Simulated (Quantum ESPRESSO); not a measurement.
# TePd (P-6m2) in Quantum ESPRESSO: a series of runs, part 2 of 2

Quantum ESPRESSO 7.5.

**3. Phonons, PBE+D3(BJ)**

pw.in reads:

```
&CONTROL
  calculation = 'scf'
  prefix = 'pwscf'
  outdir = './tmp'
  pseudo_dir = './pseudo'
  tprnfor = .true.
  tstress = .true.
  disk_io = 'low'
/
&SYSTEM
  ibrav = 0
  celldm(1) = 8
  nat = 2
  ntyp = 2
  ecutwfc = 45
  ecutrho = 360
  nbnd = 18
  occupations = 'smearing'
  smearing = 'mv'
  degauss = 0.01469973
  vdw_corr = 'grimme-d3'
  dftd3_version = 4
  dftd3_threebody = .false.
/
&ELECTRONS
  conv_thr = 4d-10
  electron_maxstep = 120
  mixing_beta = 0.5
/
ATOMIC_SPECIES
Pd   106.4200 pd_pbe_v1.4.uspp.F.UPF
Te   127.6000 te_pbe_v1.uspp.F.UPF
CELL_PARAMETERS alat
  0.9530768372269   0.0000000000000   0.0000000000000
 -0.4765384186135   0.8253887516333   0.0000000000000
  0.0000000000000   0.0000000000000   0.9301557726949
ATOMIC_POSITIONS crystal
Pd     0.0000000000    0.0000000000    0.0000000000
Te     0.6666666667    0.3333333333    0.5000000000
K_POINTS automatic
6 6 5 0 0 0
```

relax.in reads:

```
&CONTROL
  calculation = 'vc-relax'
  prefix = 'pwscf'
  outdir = './tmp'
  pseudo_dir = './pseudo'
  tprnfor = .true.
  tstress = .true.
  disk_io = 'low'
  nstep = 40
  forc_conv_thr = 0.0001
  etot_conv_thr = 1d-06
/
&SYSTEM
  ibrav = 0
  celldm(1) = 8
  nat = 2
  ntyp = 2
  ecutwfc = 45
  ecutrho = 360
  nbnd = 18
  occupations = 'smearing'
  smearing = 'mv'
  degauss = 0.01469973
  vdw_corr = 'grimme-d3'
  dftd3_version = 4
  dftd3_threebody = .false.
/
&ELECTRONS
  conv_thr = 4d-10
  electron_maxstep = 120
  mixing_beta = 0.5
/
&IONS
  ion_dynamics = 'bfgs'
/
&CELL
  cell_dynamics = 'bfgs'
  press = 0
  press_conv_thr = 0.2
/
ATOMIC_SPECIES
Pd   106.4200 pd_pbe_v1.4.uspp.F.UPF
Te   127.6000 te_pbe_v1.uspp.F.UPF
CELL_PARAMETERS alat
  0.9530768372269   0.0000000000000   0.0000000000000
 -0.4765384186135   0.8253887516333   0.0000000000000
  0.0000000000000   0.0000000000000   0.9301557726949
ATOMIC_POSITIONS crystal
Pd     0.0000000000    0.0000000000    0.0000000000
Te     0.6666666667    0.3333333333    0.5000000000
K_POINTS automatic
6 6 5 0 0 0
```

scf2.in reads:

```
&CONTROL
  calculation = 'scf'
  prefix = 'pwscf'
  outdir = './tmp'
  pseudo_dir = './pseudo'
  tprnfor = .true.
  tstress = .true.
  disk_io = 'low'
/
&SYSTEM
  ibrav = 0
  celldm(1) = 8
  nat = 2
  ntyp = 2
  ecutwfc = 45
  ecutrho = 360
  nbnd = 18
  occupations = 'smearing'
  smearing = 'mv'
  degauss = 0.01469973
  vdw_corr = 'grimme-d3'
  dftd3_version = 4
  dftd3_threebody = .false.
/
&ELECTRONS
  conv_thr = 1d-13
  electron_maxstep = 120
  mixing_beta = 0.5
  startingpot = 'file'
  startingwfc = 'file'
/
ATOMIC_SPECIES
Pd   106.4200 pd_pbe_v1.4.uspp.F.UPF
Te   127.6000 te_pbe_v1.uspp.F.UPF
CELL_PARAMETERS alat
  0.9330364169271  -0.0000000000068   0.0000000000000
 -0.4665182084577   0.8080332397183   0.0000000000000
  0.0000000000000   0.0000000000000   0.7730954191874
ATOMIC_POSITIONS crystal
Pd     0.0000000000    0.0000000000    0.0000000000
Te     0.6666666667    0.3333333333    0.5000000000
K_POINTS automatic
6 6 5 0 0 0
```

d3hess.in reads:

```
&INPUT
  prefix = 'pwscf'
  outdir = './tmp'
  step = 0.001
/
```

ph.in reads:

```
phonons of TePd
&INPUTPH
  prefix = 'pwscf'
  outdir = './tmp'
  tr2_ph = 1d-18
  fildyn = 'dyn'
  niter_ph = 90
  alpha_mix(1) = 0.4
/
0.0000000000 0.0000000000 0.0000000000
```

dynmat.in reads:

```
&INPUT
  fildyn = 'dyn'
  asr = 'crystal'
  filout = 'dynmat.disp'
  fileig = 'dynmat.eig'
/
```

Potentials or basis: GBRV 1.5 PBE.

Started as:

```
$ OMP_NUM_THREADS=1 pw.x -in pw.in > pw.out
$ OMP_NUM_THREADS=1 pw.x -in relax.in > relax.out
$ OMP_NUM_THREADS=1 pw.x -in scf2.in > scf2.out
$ OMP_NUM_THREADS=1 d3hess.x -in d3hess.in > d3hess.out
$ OMP_NUM_THREADS=1 ph.x -in ph.in > ph.out
$ OMP_NUM_THREADS=1 dynmat.x -in dynmat.in > dynmat.out
```

pw.out:

```text
This program is part of the open-source Quantum ESPRESSO suite
     for quantum simulation of materials; please cite
[... 9 lines left out ...]
     --------------------
     sticks:   dense  smooth     PW     G-vecs:    dense   smooth      PW
     Sum        1429     721    211                43161    15295    2543

     Using Slab Decomposition

     bravais-lattice index     =            0
     lattice parameter (alat)  =       8.0000  a.u.
     unit-cell volume          =     374.6382 (a.u.)^3
     number of atoms/cell      =            2
     number of atomic types    =            2
     number of electrons       =        22.00
     number of Kohn-Sham states=           18
     kinetic-energy cutoff     =      45.0000  Ry
     charge density cutoff     =     360.0000  Ry
     scf convergence threshold =      4.0E-10
     mixing beta               =       0.5000
     number of iterations used =            8  plain     mixing
     Exchange-correlation= SLA  PW   PBE  PBE
                           (   1   4   3   4   0   0   0)

     celldm(1)=   8.000000  celldm(2)=   0.000000  celldm(3)=   0.000000
     celldm(4)=   0.000000  celldm(5)=   0.000000  celldm(6)=   0.000000

     crystal axes: (cart. coord. in units of alat)
               a(1) = (   0.953077   0.000000   0.000000 )
               a(2) = (  -0.476538   0.825389   0.000000 )
               a(3) = (   0.000000   0.000000   0.930156 )

     reciprocal axes: (cart. coord. in units 2 pi/alat)
               b(1) = (  1.049233  0.605775 -0.000000 )
               b(2) = (  0.000000  1.211550  0.000000 )
               b(3) = (  0.000000 -0.000000  1.075089 )

     PseudoPot. # 1 for Pd read from file:
     pd_pbe_v1.4.uspp.F.UPF
     Pseudo is Ultrasoft + core correction, Zval = 16.0
     Generated by new atomic code, or converted to UPF format
     Using radial grid of  887 points,  6 beta functions with:
                l(1) =   0
                l(2) =   0
                l(3) =   1
                l(4) =   1
                l(5) =   2
                l(6) =   2
     Q(r) pseudized with  8 coefficients,  rinner =    1.130   1.130   1.130
                                                       1.130   1.130

     PseudoPot. # 2 for Te read from file:
     te_pbe_v1.uspp.F.UPF
     Pseudo is Ultrasoft + core correction, Zval =  6.0
     Generated by new atomic code, or converted to UPF format
     Using radial grid of  891 points,  5 beta functions with:
                l(1) =   0
                l(2) =   0
                l(3) =   1
                l(4) =   1
                l(5) =   2
     Q(r) pseudized with  6 coefficients,  rinner =    1.800   1.800   1.800
                                                       1.800   1.800

     atomic species   valence    mass     pseudopotential
     Pd               16.00   106.42000     Pd( 1.00)
     Te                6.00   127.60000     Te( 1.00)

     12 Sym. Ops. (no inversion) found

   Cartesian axes

     site n.     atom                  positions (alat units)
         1        Pd     tau(   1) = (   0.0000000   0.0000000   0.0000000  )
         2        Te     tau(   2) = (   0.4765384   0.2751296   0.4650779  )

     --------------------------------------------
     DFT-D3 Dispersion Correction (no 3-body):
     --------------------------------------------
       Reference C6 values for interpolation:

         atom   Coordination number   C6
         Pd         0.000          1217.01
         Pd         1.863           573.90
         Pd         5.710           531.75
         Te         0.000           851.07
         Te         0.981           850.20
         Te         1.964           837.16

       Values used:

         atom   Coordination number  R0_AB[au]  C6      C8
         Pd         3.350            3.168    573.90  52583.07
         Te         3.691            3.676    837.16  84978.06

         Molecular C6 ( Ry / a.u.^6 ) =      2793.52

     number of k points=    21  Marzari-Vanderbilt smearing, width (Ry)=  0.0147
                       cart. coord. in units 2pi/alat
        k(    1) = (   0.0000000   0.0000000   0.0000000), wk =   0.0111111
        k(    2) = (   0.0000000   0.0000000   0.2150177), wk =   0.0222222
        k(    3) = (   0.0000000   0.0000000   0.4300355), wk =   0.0222222
        k(    4) = (   0.0000000   0.2019251   0.0000000), wk =   0.0666667
        k(    5) = (   0.0000000   0.2019251   0.2150177), wk =   0.1333333
        k(    6) = (   0.0000000   0.2019251   0.4300355), wk =   0.1333333
[... 13 lines left out ...]
        k(   20) = (   0.3497444   0.6057752   0.2150177), wk =   0.0444444
        k(   21) = (   0.3497444   0.6057752   0.4300355), wk =   0.0444444

     Dense  grid:    43161 G-vectors     FFT dimensions: (  48,  48,  45)

     Smooth grid:    15295 G-vectors     FFT dimensions: (  36,  36,  32)

     Initial potential from superposition of free atoms

     starting charge      21.4998, renormalised to      22.0000

     negative rho (up, down):  7.524E-02 0.000E+00
     Starting wfcs are   16 randomized atomic wfcs +    2 random wfcs

     Self-consistent Calculation

     iteration #  1     ecut=    45.00 Ry     beta= 0.50
     Davidson diagonalization with overlap
     ethr =  1.00E-02,  avg # of iterations =  4.3

     negative rho (up, down):  7.352E-02 0.000E+00

     total energy              =    -223.83598821 Ry
     estimated scf accuracy    <       2.69136048 Ry

     iteration #  2     ecut=    45.00 Ry     beta= 0.50
     Davidson diagonalization with overlap
     ethr =  1.00E-02,  avg # of iterations =  2.0

     negative rho (up, down):  7.527E-02 0.000E+00

     total energy              =    -224.96981274 Ry
     estimated scf accuracy    <       3.46570629 Ry
[... 73 lines left out ...]
     iteration # 11     ecut=    45.00 Ry     beta= 0.50
     Davidson diagonalization with overlap
     ethr =  4.77E-11,  avg # of iterations =  1.0

     negative rho (up, down):  7.565E-02 0.000E+00

     total energy              =    -225.24944743 Ry
     estimated scf accuracy    <          7.0E-10 Ry

     iteration # 12     ecut=    45.00 Ry     beta= 0.50
     Davidson diagonalization with overlap
     ethr =  3.20E-12,  avg # of iterations =  2.0

     negative rho (up, down):  7.565E-02 0.000E+00

     End of self-consistent calculation

          k = 0.0000 0.0000 0.0000 (  1893 PWs)   bands (ev):

   -41.6002 -41.4945 -41.4945  -3.8826   5.3871   5.3871   5.4845   6.1129
     6.1129   6.9246   8.7466   8.7466   9.6147  14.1275  14.6953  14.6953
    18.2698  19.9001

          k = 0.0000 0.0000 0.2150 (  1924 PWs)   bands (ev):

   -41.6011 -41.4944 -41.4944  -3.6712   4.6469   5.4562   5.4562   5.9865
     5.9865   6.2264   8.8366   8.8366  11.1652  15.0856  15.0856  15.1100
    17.7861  19.0430

          k = 0.0000 0.0000 0.4300 (  1912 PWs)   bands (ev):

   -41.6025 -41.4943 -41.4943  -3.2628   3.0828   5.4688   5.4688   5.9420
     5.9420   6.3999   8.8843   8.8843  12.6668  14.7392  16.2699  16.2699
    17.9958  17.9959
[... 25 lines left out ...]
          k = 0.0000 0.4039 0.2150 (  1916 PWs)   bands (ev):

   -41.6009 -41.4963 -41.4949  -3.0863   3.9508   4.8511   5.4002   5.8824
     6.2008   6.6579   7.5409   8.0435  12.0487  12.9240  15.6904  16.4902
    17.6034  19.3146

          k = 0.0000 0.4039 0.4300 (  1913 PWs)   bands (ev):

   -41.6022 -41.4962 -41.4948  -2.7859   3.7839   4.5755   5.0346   6.0620
     6.2825   6.5122   7.1542   8.9428  10.6784  13.2950  14.6855  15.9811
    18.4342  20.0382

          k = 0.0000-0.6058 0.0000 (  1906 PWs)   bands (ev):

   -41.5999 -41.4970 -41.4952  -2.9822   3.1656   5.1045   5.6377   6.0307
     6.0787   6.6482   7.0245   9.1759  11.1740  13.8700  15.1887  15.6954
    18.8039  21.0328

          k = 0.0000-0.6058 0.2150 (  1904 PWs)   bands (ev):

   -41.6008 -41.4969 -41.4951  -2.8443   3.4057   4.8352   5.3459   5.9292
     6.3621   6.5442   7.7750   7.8855  11.5443  12.4088  15.6114  16.4477
    18.5809  19.5403

          k = 0.0000-0.6058 0.4300 (  1906 PWs)   bands (ev):

   -41.6022 -41.4967 -41.4950  -2.5950   3.8334   4.2986   4.9072   6.4051
     6.4142   6.4652   7.1490   8.9371   9.3625  12.8583  14.2369  15.8158
    20.5953  21.1847

          k = 0.1749 0.3029 0.0000 (  1906 PWs)   bands (ev):

   -41.6000 -41.4959 -41.4950  -3.3710   4.1829   5.3446   5.5503   5.7834
     6.0369   6.8029   7.4168   8.4142  11.6506  13.9782  15.1943  16.4870
    17.0167  19.9845

          k = 0.1749 0.3029 0.2150 (  1911 PWs)   bands (ev):

   -41.6009 -41.4959 -41.4950  -3.1978   4.3816   4.7182   5.3592   5.8771
     6.1417   6.8416   7.3238   7.9869  12.5922  14.1107  14.6598  15.9872
    16.7848  19.1307

          k = 0.1749 0.3029 0.4300 (  1910 PWs)   bands (ev):
[... 29 lines left out ...]
          k = 0.3497 0.6058 0.2150 (  1899 PWs)   bands (ev):

   -41.6007 -41.4963 -41.4961  -2.7274   3.9821   4.3121   4.7809   6.0737
     6.4754   6.5123   6.7811   8.3981  11.9685  13.4666  15.9687  16.1441
    17.0555  19.1106

          k = 0.3497 0.6058 0.4300 (  1932 PWs)   bands (ev):

   -41.6021 -41.4961 -41.4960  -2.4990   3.9899   4.1774   4.8839   6.1471
     6.4893   6.5273   7.5251   8.0550   9.7013  11.1434  16.3538  17.1666
    19.4591  20.3756

     the Fermi energy is     7.9484 ev

!    total energy              =    -225.24944743 Ry
     estimated scf accuracy    <          6.5E-12 Ry
     smearing contrib. (-TS)   =      -0.00083385 Ry
     internal energy E=F+TS    =    -225.24861358 Ry

     The total energy is F=E-TS. E is the sum of the following terms:
     one-electron contribution =    -111.52807768 Ry
     hartree contribution      =      66.67297995 Ry
     xc contribution           =     -45.61325302 Ry
     ewald contribution        =    -134.71431513 Ry
     DFT-D3 Dispersion         =      -0.06594770 Ry

     convergence has been achieved in  12 iterations

     negative rho (up, down):  7.565E-02 0.000E+00

     Forces acting on atoms (cartesian axes, Ry/au):

     atom    1 type  1   force =     0.00000000   -0.00000000    0.00000000
     atom    2 type  2   force =     0.00000000    0.00000000    0.00000000

     Total force =     0.000000     Total SCF correction =     0.000000

     Computing stress (Cartesian axis) and pressure

     negative rho (up, down):  7.565E-02 0.000E+00
          total   stress  (Ry/bohr**3)                   (kbar)     P=     -135.52
  -0.00082608  -0.00000000  -0.00000000         -121.52       -0.00       -0.00
  -0.00000000  -0.00082608  -0.00000000           -0.00     -121.52       -0.00
   0.00000000   0.00000000  -0.00111166            0.00        0.00     -163.53

=------------------------------------------------------------------------------=
   JOB DONE.
=------------------------------------------------------------------------------=
```

It took 6.5 min on 1 thread of Arm Neoverse V2, shared host; peak memory 0.2 GiB.

Results:

- Free energy: -3065.3412 eV
- Relaxed volume: 22.11 Å³/atom
- Relaxed cell: a = 3.950 Å, b = 3.950 Å, c = 3.273 Å, α = 90.00°, β = 90.00°, γ = 120.00°
- Space group after relaxing (to 0.05 Å): P-6m2 (No. 187)
- Pressure after relaxing: -0.1 GPa
- Band gap on the k mesh: none (metal or under the smearing width)
- Highest phonon frequency at Γ: 110 cm⁻¹

Step by step:
| step | energy change (eV) | largest force (eV/Å) | pressure (GPa) | volume (Å³) |
| --- | --- | --- | --- | --- |
| 1 | 0.0000 | 0.0000 | -13.55 | 55.52 |
| 2 | -0.2722 | 0.0000 | -11.43 | 51.77 |
| 3 | -0.5798 | 0.0000 | -5.91 | 46.49 |
| 4 | -0.6211 | 0.0000 | 4.22 | 41.90 |
| 5 | -0.6408 | 0.0000 | -0.53 | 43.70 |
| 6 | -0.6412 | 0.0000 | -0.02 | 43.49 |
| 7 | -0.6412 | 0.0000 | 0.03 | 43.47 |
| 8 | -0.6413 | 0.0000 | 0.06 | 43.46 |
| 9 | -0.6413 | 0.0000 | 0.08 | 43.46 |
| 10 | -0.6413 | 0.0000 | 0.10 | 43.46 |
| 11 | -0.6414 | 0.0000 | 0.11 | 43.48 |
| 12 | -0.6415 | 0.0000 | 0.12 | 43.50 |
| 13 | -0.6418 | 0.0000 | 0.14 | 43.54 |
| 14 | -0.6429 | 0.0000 | 0.16 | 43.59 |
| 15 | -0.6464 | 0.0000 | 0.18 | 43.66 |
| 16 | -0.6541 | 0.0000 | 0.19 | 43.76 |
| 17 | -0.6634 | 0.0000 | 0.25 | 43.89 |
| 18 | -0.6711 | 0.0000 | 0.33 | 44.07 |
| 19 | -0.6712 | 0.0000 | 0.22 | 44.13 |
| 20 | -0.6712 | 0.0000 | 0.07 | 44.19 |
| 21 | -0.6712 | 0.0000 | 0.00 | 44.22 |

Final structure:
```
Pd Te
1.0
     3.94993    0.00000    0.00000
    -1.97497    3.42074    0.00000
     0.00000    0.00000    3.27284
Pd Te
1 1
Direct
  0.00000 0.00000 0.00000
  0.66667 0.33333 0.50000
```

Levels at points of the mesh, in eV from the Fermi level:
```tsv
k point	band 7	band 8	band 9	band 10	band 11	band 12	band 13	band 14	band 15	band 16
(0.00, 0.00, 0.00)	-3.82	-2.50	-2.50	0.53	0.73	0.73	2.40	5.84	5.84	6.81
(0.00, -0.50, 0.00)	-3.32	-3.27	-2.57	-2.27	-1.74	2.68	3.42	7.22	9.92	9.97
```

Phonon frequencies in cm⁻¹ (negative: imaginary):
```tsv
q point	frequencies
(0.000, 0.000, 0.000)	1 1 2 94 94 110
```

Optical modes at Γ, degenerate ones joined:
```csv
cm⁻¹,components,symmetry,active in
94,2,E',IR and Raman
110,1,A''2,IR
```

Caveat: the k mesh is coarse; the mesh is thin for the phonons of a metal; the volume moved by over 15 % at a fixed basis, so the end points are rough; pairwise dispersion overbinds metals, which lowers pressure and volume. Spin-orbit coupling is left out, which matters for the levels of Te.
